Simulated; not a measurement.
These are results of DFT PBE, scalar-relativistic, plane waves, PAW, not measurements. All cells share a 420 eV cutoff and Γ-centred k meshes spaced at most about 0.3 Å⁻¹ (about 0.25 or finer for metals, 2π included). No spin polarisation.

These are static total energies at zero pressure.

Two relaxed structures of Li3GeN:

A.

```
CELL_PARAMETERS angstrom
4.65188 -1.60172 0.00000
4.65188 1.60172 0.00000
-1.43113 0.00000 4.63141
ATOMIC_POSITIONS crystal
Li 0.91108 0.91108 0.82830
Li 0.71365 0.71365 0.07494
Li 0.44097 0.44097 0.32751
Ge 0.17221 0.17221 0.58513
N 0.31364 0.31364 0.94602
```

B.

```
CELL_PARAMETERS angstrom
1.84137 1.06311 5.40316
-1.84137 1.06311 5.40316
0.00000 -2.12623 5.40316
ATOMIC_POSITIONS crystal
Li 0.34557 0.34557 0.34557
Li 0.63778 0.63778 0.63778
Li 0.86760 0.86760 0.86760
Ge 0.10462 0.10462 0.10462
N 0.98643 0.98643 0.98643
```

Question: Which would you expect to be lower, and how large is the difference?

Answer: They are level within the accuracy (5 meV/atom apart, with B the lower in these runs). A has space group Cm (No. 8), 13.8 Å³/atom and no gap on its mesh; B has space group R3m (No. 160), 12.7 Å³/atom and no gap. Counting Ge or Li atoms around N (for each partner element, those within 1.25 times its shortest distance or 1.15 times the sum of covalent radii, where it is the nearest in units of that sum or under 1.3), A has N 6 and B has N 8. In A, around Li on its first site lie 2 N at 2.00 Å, 1 Li at 2.47 Å and 2 Ge at 2.71 Å; around Ge lie 1 N at 1.85 Å and 6 Li at 2.68–2.79 Å; around N lie 1 Ge at 1.85 Å, 1 Li at 1.88 Å and 4 Li at 2.00–2.04 Å; 2 more sites not described. In B, Li on its first site has 3 N at 2.17 Å, 3 Li at 2.23 Å and 3 Ge at 2.60 Å; Ge is surrounded by 1 N at 1.92 Å and 6 Li at 2.60–2.64 Å; N has 1 Ge at 1.92 Å, 1 Li at 1.93 Å and 6 Li at 2.14–2.17 Å; 2 more sites not described. Both come from invented guesses.

The k mesh leaves some 4 meV/atom of noise in the energy of each metallic cell. Cells relaxed within their symmetry can be saddle points.
